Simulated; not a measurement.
# C(111) with OH on 75 % of the top atoms and H on the rest: bands and core levels, part 2 of 4

What would XPS and angle-resolved spectra of C(111) with OH on 75 % of the top atoms and H on the rest look like?

DFT, PBE, plane-wave PAW, scalar-relativistic; PAW set soft_1.

So far, gap on the k-mesh (eV): step 2 (relaxing the atoms) 2.36.

**3. Layer-resolved bands, DOS and potential**

The main run: bands along the zone's path, each state's share in the top and middle regions, the DOS and the planar potential. The cell holds 4 small cells, so the bands are unfolded.

input.yaml reads:

```yaml
crystal:
  lattice:
    - [5.044499777, 0.0, 0.0]
    - [2.5222498885, 4.3686649563, 0.0]
    - [0.0, 0.0, 21.5136689229]
  atoms:
    - { symbol: H, position: [0.0977281919, 0.1017401382, 0.6744137509] }
    - { symbol: H, position: [0.6435226305, 0.0417522593, 0.6739451603] }
    - { symbol: H, position: [0.0443321558, 0.6411630172, 0.6740521973] }
    - { symbol: O, position: [-0.0078991199, -0.0081509749, 0.6594027125] }
    - { symbol: O, position: [0.489608228, -0.0076639173, 0.6587144197] }
    - { symbol: O, position: [-0.0076988431, 0.4893218669, 0.658714707] }
    - { symbol: H, position: [0.502671249, 0.5027773676, 0.6424186089] }
    - { symbol: C, position: [-0.0006086734, -0.0006984791, 0.5922108925] }
    - { symbol: C, position: [0.4987898317, -0.000496771, 0.5928062442] }
    - { symbol: C, position: [-0.000460907, 0.4987059569, 0.5927766184] }
    - { symbol: C, position: [0.4995344235, 0.4995485505, 0.5915472691] }
    - { symbol: C, position: [0.8321686685, 0.3335177177, 0.5687103436] }
    - { symbol: C, position: [0.3333280585, 0.3333206765, 0.5686050947] }
    - { symbol: C, position: [0.8326430147, 0.8326208161, 0.5689467962] }
    - { symbol: C, position: [0.3335885174, 0.8321568916, 0.5687057634] }
    - { symbol: C, position: [0.8340629417, 0.3328168932, 0.4966964603] }
    - { symbol: C, position: [0.3330424204, 0.3330380647, 0.4966890787] }
    - { symbol: C, position: [0.8333130017, 0.8332587978, 0.4967861719] }
    - { symbol: C, position: [0.3328420955, 0.8340626118, 0.4966992731] }
    - { symbol: C, position: [0.1667130453, 0.166705169, 0.4726269626] }
    - { symbol: C, position: [0.6666187744, 0.1666625583, 0.4727862085] }
    - { symbol: C, position: [0.1667003229, 0.6666043972, 0.4727821679] }
    - { symbol: C, position: [0.6666277604, 0.6666174539, 0.4728370461] }
    - { symbol: C, position: [0.166666667, 0.166666667, 0.400901033] }
    - { symbol: C, position: [0.666666667, 0.166666667, 0.400901033] }
    - { symbol: C, position: [0.166666667, 0.666666667, 0.400901033] }
    - { symbol: C, position: [0.666666667, 0.666666667, 0.400901033] }
    - { symbol: C, position: [0.0, 0.0, 0.376969639] }
    - { symbol: C, position: [0.5, 0.0, 0.376969639] }
    - { symbol: C, position: [0.0, 0.5, 0.376969639] }
    - { symbol: C, position: [0.5, 0.5, 0.376969639] }
    - { symbol: H, position: [0.0, 0.0, 0.325374534] }
    - { symbol: H, position: [0.5, 0.0, 0.325374534] }
    - { symbol: H, position: [0.0, 0.5, 0.325374534] }
    - { symbol: H, position: [0.5, 0.5, 0.325374534] }
kpoints:
  mp_grid: { grid: [6, 6, 1] }
scf:
  occupations: { method: fermi_dirac, width: 0.02 }
  n_extra_bands: 25
hamiltonian:
  xc: pbe
  pseudopotentials: { kind: paw, paw: { folder: soft_1 } }
output:
  forces: true
  write_potential: true
  volumetric_format: []
  dos:
    projected:
      site_lists:
        adsorbate: [3, 0, 4, 1, 5, 2, 6]
        layer_1: [7, 8, 9, 10]
        layer_2: [11, 12, 13, 14]
        layer_3: [15, 16, 17, 18]
        middle: [19, 20, 21, 22]
        other_layers: [23, 24, 25, 26, 27, 28, 29, 30, 31, 32, 33, 34]
    de: 0.05
    e_range: [-30, 12]
    method: { smearing: { sigma: 0.12, scheme: gaussian } }
  eigenstates:
    kpoints:
      - [0.33333333, -0.33333333, 0.0]
      - [0.25, -0.375, 0.0]
      - [0.16666667, -0.41666667, 0.0]
      - [0.08333333, -0.45833333, 0.0]
      - [0.0, 0.5, 0.0]
      - [-0.08333333, 0.45833333, 0.0]
      # [... 29 more points ...]
      - [0.25, 0.5, 0.0]
      - [0.29166667, -0.41666667, 0.0]
    e_range: [-8.0, 6.0]
    unfold:
      supercell_matrix: [[2, 0, 0], [0, 2, 0], [0, 0, 1]]
      layers:
        axis: 3
        edges: [0.139446, 0.429003, 0.429103, 0.571467, 0.571567, 0.86034]
efield:
  axis: 3
  dipole_correction: true
```

Launch:

```
$ dft run input.yaml --threads 4 --pin off --max-ram 11264MiB --backend cpu --events-out ev --progress --plain --runs-dir out
```

Numbers of over 12 decimals in the logs are rounded to 6 here.

Log:

```text
[...]
Crystal: 35 atoms, lattice volume = 474.112 Å³
Basis set: ecut = 420 eV, 9317 PW (Γ), exchange–correlation on 72×72×288 points (8 copies of the dense FFT grid, shifted against one another)
Bands: 86, of which v1, the nominal top of the filled ones, is band 61 counted from 1 (60 counted from 0)
Symmetry: 1 space group operations
[...]
k-points: 20 of 36 (time reversal used)
[...]
SCF iter   1: F=—  HF=-7859.798395 eV  |F-HF|=—  |Δ(HF+E_count)|=         —  Δρ=9.46e-2  dr2=3.48e1  ethr=3.10e-3  p=-0.000 e·Å  D=-3.04e-7 V/Å  ΔV_dip=0.00 eV  dr2_dipole=1.27e-1  V_vac-E_F(+/−)=6.84/6.84 eV  ⟨swp⟩=8.9  Hψ=10406  notcnv=0  defer=191
[...]
SCF iter  10: F=-7847.999025 eV  HF=-7847.999025 eV  |F-HF|=1.14e-8  |Δ(HF+E_count)|=   1.11e-7  Δρ=3.06e-6  dr2=2.43e-8  ethr=8.20e-11  p=-0.171 e·Å  D=-6.52e-2 V/Å  ΔV_dip=1.40 eV  dr2_dipole=2.82e-11  V_vac-E_F(+/−)=3.39/1.98 eV  ⟨swp⟩=38.9  Hψ=25179  notcnv=0
SCF 1 converged in 10 iterations: F = -7847.999025 eV  dr2 = 2.43e-8
[...]
NSCF: frozen V_eff on 37 k-points
efield: sawtooth ramp at fractional position 0.9499 (kept from the solve that this one continues, or follows in the run), width 0.1000; the density the first Hamiltonian is built on has a dipole p = -0.171 e·Å; the dipole correction subtracts the counter field D = -6.52e-2 V/Å, which shifts the + side's vacuum level by +1.40 eV against the − side's; the planar-averaged density in the ramp window peaks in size at 1.0e-5 e/Å³
[...]
SCF converged after 10 iterations
Free energy (F): -7847.999025 eV
[...]
Internal energy: -7847.999025 eV  (E = F + TS)
E sigma→0 (E₀):  -7847.999025 eV
Fermi energy:    3.071973 eV
Dipole field:    D = -0.065238 V/Å  (p = -0.170931 e·Å, saw-weighted, corrected)
Work function:   Φ+ = 3.3863 eV   Φ− = 1.9827 eV
[...]
--- Forces (eV/Å), atoms counted from 1 ---
  atom   1  H      0.00110770    -0.00106736    -0.00748709
  atom   2  H     -0.00509776     0.00013265     0.00108000
  atom   3  H     -0.00637141    -0.00279422    -0.00019573
  atom   4  O     -0.00389116    -0.00115334     0.00689187
  atom   5  O      0.00685824     0.00486105    -0.00119307
  atom   6  O      0.00489032     0.00406883    -0.00156823
  atom   7  H      0.00064254    -0.00031793     0.00043054
  atom   8  C      0.00167146     0.00096768    -0.00084257
  atom   9  C     -0.00284959    -0.00293122    -0.00195575
  atom  10  C     -0.00105193     0.00155571     0.00336352
  atom  11  C      0.00058425     0.00061578     0.00018758
  atom  12  C      0.00135428    -0.00185749    -0.00343089
  atom  13  C     -0.00025609    -0.00369641     0.00578290
  atom  14  C      0.00385170    -0.00020694    -0.00225516
  atom  15  C     -0.00277540     0.00250633     0.00009643
  atom  16  C     -0.00196157     0.00054976     0.00169801
  atom  17  C      0.00205833     0.00032073    -0.00150191
  atom  18  C     -0.00094589     0.00191675     0.00025155
  atom  19  C      0.00009679    -0.00319214    -0.00128429
  atom  20  C     -0.00010701    -0.00013646     0.00367755
  atom  21  C      0.00055825    -0.00000038    -0.00156801
  atom  22  C     -0.00153948     0.00068919     0.00098914
  atom  23  C      0.00134586    -0.00006402    -0.00218788
  atom  24  C     -0.00466815    -0.00279097    -0.93212635
  atom  25  C      0.00778828    -0.01728517    -0.87311594
  atom  26  C     -0.00981827     0.01505653    -0.87429244
  atom  27  C      0.00669567     0.00335750    -0.85721183
  atom  28  C      0.00054536     0.00033596     0.75881063
  atom  29  C     -0.00012410     0.00192928     0.76961874
  atom  30  C      0.00155408    -0.00111361     0.76952014
  atom  31  C     -0.00064841    -0.00038753     0.78674766
  atom  32  H     -0.00029952    -0.00016495     0.11171988
  atom  33  H      0.00087717    -0.00130029     0.11363456
  atom  34  H     -0.00061444     0.00139666     0.11363976
  atom  35  H      0.00059348     0.00023087     0.11414205
  max |Σ_I F_I| component: 6.54e-5 eV/Å
--- Band table (eV; the first three rows and the last of 20) ---
  k-point 0: bands = [... 57 lower, 0.5123, 1.0179, 1.4616, 1.8917, 4.2522, 5.6390, 5.8158, 6.8713, ... 21 higher]
  k-point 1: bands = [... 57 lower, 0.2300, 0.5183, 1.0993, 1.5184, 4.4216, 5.8270, 6.0231, 6.6978, ... 21 higher]
  k-point 2: bands = [... 57 lower, -0.3398, -0.0318, 0.3835, 0.8742, 4.9096, 6.2457, 6.5055, 6.6422, ... 21 higher]
  k-point 19: bands = [... 57 lower, -0.5826, -0.5517, -0.1454, 1.5110, 5.6620, 5.6649, 6.7388, 7.0122, ... 21 higher]
```

The job ended after 2.5 min (4 threads of Arm Neoverse V1, shared host; peak memory 2 GiB; 9.7 min of CPU time).

This step gave:

```yaml
zero_of_energy: valence-band maximum
share_of_occupied_states_in_no_projected_shell: 0.0041 of the occupied states in the window
```

A(k,E), total over k along the path and E. Zero: valence-band maximum.

Ten even steps from '0' (0.01 eV⁻¹) to '9' (2.77 eV⁻¹), each cell a mean:
```
653225777788888557663322332356
123322566766876543654654443321
000132253356776558534345631000
000003125511221364334443100000
000000321476457621331000000000
000000032113542114200000000000
000000002421112330000000000000
000000000024443100000000000000
000000000000000000000000000000
000000000000000000000000000000
000000000000100000000000000000
000000000024552000000000000000
000000012246665420000000000000
000011211466776443110000000000
011221134588888854332111110000
111112335879998676542222211111
111133246675236754566433222211
111321365652224675344666642111
224323756632112557544433465422
554347676421111355665555435566
864465545321111145446665543468
344454353111111123332356666443
```
Columns: k along the path (Å⁻¹) from 0 to 3.93; rows upwards: E (eV) from -6.52 to 6.88.

A(k,E), top over k along the path and E. Zero: valence-band maximum.

Ten even steps from '_' (0.00 eV⁻¹) to '@' (0.82 eV⁻¹), each cell a mean:
```
--::..::--==****++****######**==++**++##==--::::----::::----
..........==**********++****++==----##**--======--::::::::..
__........::==##----==******++==**%%**--::::::--==::________
______________==@@==....::::::--##**--::..::::::..__________
________________::%%@@**====%%@@++..__....__________________
____________________--##@@%%==..____________________________
____________________________________________________________
____________________________________________________________
____________________________________________________________
____________________________________________________________
______________________......________________________________
__________________..++##%%##==..____________________________
____________..==****==++++++####--__________________________
____....--==++--::--==++##**++++####==::....::::....________
::--++++++------==++%%##****####++++####++==--::::--::......
++==----::--====**####%%@@%%##**##++======++++++++======++++
--::::::------++**####**==++**++++**++======------==++++==--
::::::------==++****++++++****##**++++++============------::
==--==----==****##**##++====**######******++++====++++++====
++++++++++****%%****--::::::::++##**############**++******++
**++====++++##++++==::::::::::::==**====**########**====++**
========++++======::..::::::::::::--------==++********----==
```
Columns: k along the path (Å⁻¹) from 0 to 3.93; rows upwards: E (eV) from -6.52 to 6.88.

A(k,E), middle over k along the path and E. Zero: valence-band maximum.

Ten even steps from '_' (0.00 eV⁻¹) to '@' (1.41 eV⁻¹), each cell a mean:
```
----......::==++==++**##++****--::::::........__..--..::----
........____..::--====++****--::........::----::----::::....
__________________......::::::::--::::::::..--++++::________
__________________________________..::..--====--..__________
______________________________________....__________________
____________________________________________________________
____________________________________________________________
____________________________________________________________
____________________________________________________________
____________________________________________________________
____________________________________________________________
____________________..--==--::______________________________
________________....--++++++==--..__________________________
________________..--==------==----::..______________________
____________..--====++**##**++++==--::....__________________
__________..::::==**++%%@@@@##++======--..........__________
______..::::..--====**==..--****==::--++++--::::......______
____..::::..::========..__..--==++--::::--==++++++--..______
....--::..::++====++..______..----**==::::....::::==--::....
====--::--++======--..______..::----++++--::::::....----====
**++----======--==::........__..==::----++++==--::::..--==**
::::------::::==--______________..::::::..::====++--------::
```
Columns: k along the path (Å⁻¹) from 0 to 3.93; rows upwards: E (eV) from -6.52 to 6.88.

A(k,E), bottom over k along the path and E. Zero: valence-band maximum.

Ten even steps from '0' (0.00 eV⁻¹) to '9' (1.03 eV⁻¹), each cell a mean:
```
874323555555555345442322322478
124741233444544332445875445421
000174022134443224337446531000
000017302211110132255321000000
000001840132223211761000000000
000000176101111139400000000000
000000005952113881000000000000
000000000169997300000000000000
000000000001110000000000000000
000000000000000000000000000000
000000000000000000000000000000
000000000001321000000000000000
000000000036763200000000000000
000000001367897321000000000000
000000124599889853100000000000
000001235876567666531000000000
000022146552113654565322100000
000221264520001353335667631000
013212745400000235334333454310
554337565211111244434444335565
974355443111111134323433442369
233464342101111112321344566542
```
Columns: k along the path (Å⁻¹) from 0 to 3.93; rows upwards: E (eV) from -6.52 to 6.88.

Peaks of A(k,E) at the labelled points: for each region the eleven nearest the zero at most, each over 6 % of that point's highest, less those above the energy where the solved bands run out; weight and spread sum the levels within three half widths or 0.3 eV, so near peaks share levels. Peaks of the spectral function, the first 40 of 115 rows:

| point | weight on | E (eV) | A (1/eV) | weight near the peak | rms spread of levels (eV) |
| --- | --- | --- | --- | --- | --- |
| K | total | -5.7 | 2.863 | 2.749 | 0.252 |
| K | total | -5.4 | 3.183 | 2.723 | 0.22 |
| K | total | -4.68 | 0.828 | 0.967 | 0.296 |
| K | total | -3.92 | 0.424 | 0.207 | 0.197 |
| K | total | -3.42 | 0.3 | 0.073 | 0 |
| K | total | -2.94 | 0.589 | 0.479 | 0.187 |
| K | total | -2.56 | 0.6 | 0.635 | 0.279 |
| K | total | 6.68 | 2.979 | 1.523 | 0.066 |
| K | top | -5.72 | 0.595 | 0.546 | 0.262 |
| K | top | -5.4 | 0.489 | 0.532 | 0.262 |
| K | top | -5.1 | 0.602 | 0.486 | 0.271 |
| K | top | -4.64 | 0.428 | 0.296 | 0.191 |
| K | top | -3.9 | 0.292 | 0.153 | 0.189 |
| K | top | -3.42 | 0.229 | 0.063 | 0 |
| K | top | -2.94 | 0.495 | 0.419 | 0.186 |
| K | top | -2.56 | 0.514 | 0.557 | 0.279 |
| K | top | -2.24 | 0.363 | 0.278 | 0.157 |
| K | top | -1.22 | 0.106 | 0.04 | 0 |
| K | top | 5.5 | 0.12 | 0.103 | 0.179 |
| K | middle | -5.68 | 1.127 | 1.039 | 0.249 |
| K | middle | -5.42 | 1.139 | 1.013 | 0.218 |
| K | middle | -3.92 | 0.097 | 0.048 | 0.213 |
| K | middle | -2.96 | 0.079 | 0.055 | 0.188 |
| K | middle | 6.08 | 0.168 | 0.081 | 0.143 |
| K | middle | 6.7 | 0.933 | 0.485 | 0.07 |
| K | bottom | -5.7 | 1.148 | 1.153 | 0.214 |
| K | bottom | -5.4 | 1.556 | 1.177 | 0.197 |
| K | bottom | 6.66 | 1.658 | 0.808 | 0.04 |
| Γ | total | -4.32 | 0.633 | 0.501 | 0.238 |
| Γ | total | -3.9 | 0.816 | 0.774 | 0.33 |
| Γ | total | -3.46 | 0.836 | 0.554 | 0.207 |
| Γ | total | -2.7 | 2.712 | 1.859 | 0.158 |
| Γ | total | -2.16 | 4.221 | 2.591 | 0.125 |
| Γ | total | -1.4 | 2.853 | 1.364 | 0.077 |
| Γ | total | -0.88 | 2.238 | 1.77 | 0.221 |
| Γ | total | -0.44 | 2.56 | 2.558 | 0.343 |
| Γ | total | 0 | 2.034 | 1.769 | 0.214 |
| Γ | total | 2.36 | 2.205 | 0.997 | 0 |
| Γ | total | 3.88 | 3.056 | 1.851 | 0.088 |
| Γ | top | -5 | 0.224 | 0.214 | 0.291 |

The DOS has structure finer than the step of the table below, so its rows give means over 1 eV, whole bins alone (the curve runs from -24.5 to 7.46 eV). Peaks (eV: height): total -5.4: 14.3, 5.9: 12.5, 6.2: 13.1, 7.0: 16.1; C 2p -6.6: 9.49, -6.2: 9.43, -5.4: 11.2, -4.6: 9.96; O 2p -8.9: 2.10, -4.3: 2.27, -2.5: 2.35, -1.9: 2.46; C 2s -15.8: 3.18, -14.9: 4.75, -13.9: 3.24, -10.6: 3.00; H 1s 4.4: 1.54, 5.3: 1.17, 5.9: 1.09, 7.0: 1.17.

DOS against E, zero at the valence-band maximum; means over each step; values in states/eV/cell:

```
E (eV)  total    C 2p     O 2p     C 2s    H 1s     O 2s
   -24      0       0        0        0       0        0
   -23  0.629  0.0652   0.0187    0.141  0.0979    0.302
   -22   1.97   0.255   0.0655    0.330   0.255     1.05
   -21   3.76   0.465    0.118    0.699   0.299     2.16
   -20   1.35   0.380  0.00197    0.882  0.0269   0.0440
   -19   2.03   0.685  0.00561     1.21  0.0515   0.0647
   -18   2.52   0.932  0.00949     1.42  0.0658   0.0756
   -17   2.80    1.05   0.0175     1.57  0.0749   0.0747
   -16   4.44    1.64   0.0424     2.50   0.122    0.110
   -15   4.69    1.83   0.0563     2.58   0.119   0.0835
   -14   3.24    1.34   0.0608     1.66   0.108   0.0540
   -13   3.16    1.58    0.110     1.28   0.138   0.0421
   -12   5.15    3.10    0.249     1.49   0.214   0.0475
   -11   7.37    4.31    0.522     2.04   0.378   0.0609
   -10   3.45    1.99    0.409    0.821   0.192   0.0178
    -9   7.41    4.37     1.41    0.922   0.607   0.0426
    -8   8.00    5.82    0.736    0.830   0.503   0.0647
    -7   8.92    6.66    0.980    0.640   0.481    0.115
    -6   10.7    8.17     1.20    0.584   0.615    0.110
    -5   12.4    9.16     1.78    0.485   0.814    0.140
    -4   9.83    7.40     1.64    0.266   0.363    0.117
    -3   8.99    6.39     2.02    0.194   0.287   0.0478
    -2   6.21    3.86     1.93    0.110   0.237   0.0304
    -1   2.27    1.29    0.904   0.0351  0.0123  0.00677
     0  0.654   0.307    0.338  0.00343  6.0e-4   4.7e-4
     1      0       0        0        0       0        0
     2  0.181  0.0226   4.4e-4  0.00666  0.0370   3.1e-4
     3   1.18   0.148  0.00115   0.0659   0.264   6.8e-4
     4   3.16   0.459   0.0271    0.240   0.631   0.0954
     5   6.08    1.61    0.120    0.922   0.663    0.123
     6   10.5    3.81    0.254     1.57   0.740    0.140
```

(Part 2 of 4 ends here.)

[Logs are printed without paths, hosts, clocks, repeated set-up lines and the standing remarks that a program may print on its own settings, such as how far it seeks lower states.]

[Hosts, paths, dates, database ids (printed as entryN), source tags and the programs' standing remarks are cut or masked in the printed files.]

[Maps of the electrostatic potential energy from the program leave out the sawtooth potential of an applied field or a dipole correction, so their vacuum need not be flat; work functions include it.]
